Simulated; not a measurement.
# What a trial cell of SbP3 relaxes into

The calculation used an electronic-structure code, DFT PBE, scalar-relativistic, plane waves, PAW. Cutoff 420 eV, Γ-centred k mesh, Gaussian smearing, no spin polarisation in the final step.

SbP3 was placed on the ReO3 structure type (Pm-3m, No. 221), with Sb in place of Re, P in place of O, at a guessed volume.

```yaml
crystal:
  lattice:
    - [4.64934, 0.00000, 0.00000]
    - [0.00000, 4.64934, 0.00000]
    - [0.00000, 0.00000, 4.64934]
  atoms:
    - { symbol: Sb, position: [0.00000, 0.00000, 0.00000] }
    - { symbol: P, position: [0.50000, 0.00000, 0.00000] }
    - { symbol: P, position: [0.00000, 0.50000, 0.00000] }
    - { symbol: P, position: [0.00000, 0.00000, 0.50000] }
```

Cell and atoms relax at zero pressure; the relaxation can't lower the symmetry of the start. After a coarse first stage the cell is made exact in the group found at 0.06 Å.

Formation energies are uncorrected and refer to the elements' standard structures at the same level.

**Question.** Describe the relaxed structure.

**Answer.** It keeps Pm-3m (No. 221). The result has the ReO3 structure. Conventional cell: a = 5.145 Å. Sb is coordinated by 6 P at 2.57 Å; around P lie 2 Sb at 2.57 Å.

```
Sb P
1.0
     5.14543    0.00000    0.00000
     0.00000    5.14543    0.00000
     0.00000    0.00000    5.14543
Sb P
1 3
Direct
  0.00000 0.00000 0.00000
  0.50000 0.00000 0.00000
  0.00000 0.50000 0.00000
  0.00000 0.00000 0.50000
```

**Question.** What are its volume, energy, density and gap?

**Answer.** The volume per atom is 34.06 Å³. The density is 2.62 g/cm³ and the energy over the elements is 1.57 eV/atom. The gap on the 10×10×10 mesh is 0 eV (a metal).

The final run used a 10×10×10 mesh on its 4-atom cell and 0.10 eV smearing. The k mesh leaves about 4 meV/atom of noise in metals. Spin–orbit coupling is left out. Symmetry constrained the relaxation, so the result can be a saddle point.

Cost: 3 runs of about 0.84 core-minutes in all, on Intel Xeon Platinum 8375C (Ice Lake) (shared hosts).